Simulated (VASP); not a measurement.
Here is a VASP 6.6.1 calculation.

POSCAR

```
CuCl
1.0
   -0.0376811703      2.6410750094      2.6410750094
    2.6410750094     -0.0376811703      2.6410750094
    2.6410750094      2.6410750094     -0.0376811703
Cu Cl
1 1
Direct
   -0.0025438671     -0.0025438671     -0.0025438671
    0.2525438671      0.2525438671      0.2525438671
```

The input INCAR.step1:

```
PREC = Accurate ; ENCUT = 520
ISMEAR = 0 ; SIGMA = 0.01
LREAL = False ; LASPH = True
NELM = 100 ; NBANDS = 16
GGA = PE ; ALGO = Normal
EDIFF = 1E-4 ; LWAVE = True
LCHARG = False
```

File INCAR.step2:

```
PREC = Accurate ; ENCUT = 520
EDIFF = 1E-7 ; ISMEAR = 0
SIGMA = 0.01 ; LREAL = False
LASPH = True ; NELM = 100
ALGO = Normal ; ISIF = 2
LWAVE = False ; LCHARG = True
METAGGA = R2SCAN ; LMIXTAU = True
LELF = True ; LVHAR = True
NBANDS = 16 ; ISTART = 1
```

File KPOINTS:

```
Automatic mesh
0
Gamma
  8 8 8
```

Potentials or basis: VASP PAW PBE potentials, release 64 (Cu, Cl).

Launch:

```console
$ cat potpaw_PBE.64/Cu/POTCAR potpaw_PBE.64/Cl/POTCAR > POTCAR
$ cp INCAR.step1 INCAR
$ mpirun -np 1 vasp_std > vasp.out
$ cp INCAR.step2 INCAR
$ mpirun -np 1 vasp_std > vasp.out
```

Estimate the band gap on the k mesh.

0.99 eV, direct.

Estimate the pressure.

1.3 GPa.

Stress tensor (GPa, compression positive):
```
1.31 0.18 0.18
0.18 1.31 0.18
0.18 0.18 1.31
```

Caveat: the PAW data sets were made with another functional, which shifts forces and pressure a little.

The r2SCAN single point behind this (2 atoms in its input) took 67 s of wall time on one MPI rank of Intel Xeon 6975P-C (Granite Rapids). The host was shared with other jobs, which can slow a run.
